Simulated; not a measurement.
Abstraction of F: CH3FO + CHF2 → CH3O + CHF3

Species: CH3FO `OCF`, singlet; CHF2 (difluoromethyl radical) `F[CH]F`, doublet; CH3O (hydroxymethyl radical) `[CH2]O`, doublet; CHF3 (trifluoromethane) `FC(F)F`, singlet. A radical takes F: the energy is the difference in strength between two C–F bonds in different surroundings.

Shapes, held fixed at every level: PBE0-D4/def2-TZVP. Flexible molecules stand in one conformer, not always the lowest. Programs: an electronic-structure code. The zero-point and thermal change to 298 K, harmonic and unscaled (PBE0-D4/def2-TZVP), is -3.7 kJ/mol.

| level | kind | ΔH(298 K) (kJ/mol) | less CCSD(T)/CBS estimate | core time (sum over the molecules) |
| --- | --- | --- | --- | --- |
| MP2/def2-TZVPP | perturbation theory | -45.0 | +0.4 | – |
| BHLYP-D4/def2-TZVPP | global hybrid | -43.7 | +1.7 | 12 s |
| r2SCAN0-D4/def2-TZVPP | global hybrid | -46.5 | -1.1 | 28 s |
| wB97M-V/def2-TZVPP | range-separated hybrid | -47.2 | -1.8 | 42 s |
| B2PLYP/def2-TZVPP | double hybrid | -42.0 | +3.4 | 20 s |
| CCSD(T)/def2-SVP | coupled cluster or CI | -52.2 | -6.8 | 9 s |
| CCSD(T)/def2-TZVPP | coupled cluster or CI | -46.2 | -0.8 | 1.9 min |
| CCSD(T)/CBS estimate | coupled cluster or CI | -45.4 | 0.0 | 3 min |

The highest level, CCSD(T)/CBS estimate, gives ΔH(298 K) = -45.4 kJ/mol; the levels span -52.2 to -42.0. The column of differences is taken from that level and isn't an error. No measured value is set beside it here. Open shells run unrestricted. The CBS estimate extrapolates MP2 from def2-TZVPP and def2-QZVPP and adds CCSD(T) − MP2 in the triple-zeta set, cores frozen. Core time is wall time times threads, on shared x86 and Arm servers, and rough.

Run times: 28 of the runs behind this (inputs of 4 to 6 atoms) needed 0.5 to 50 s of wall time each (median 2.1 s), on 2 to 4 threads of Arm Neoverse V2 (where recorded). For example: CCSD(T)/def2-SVP single point (4 runs), 0.5 to 1.4 s each; PBE0-D4/def2-TZVP vibrational analysis (4 runs), 11 to 50 s each. The times give a sense of scale, and aren't a controlled comparison. Some hosts were shared with other jobs. The program was a development build.
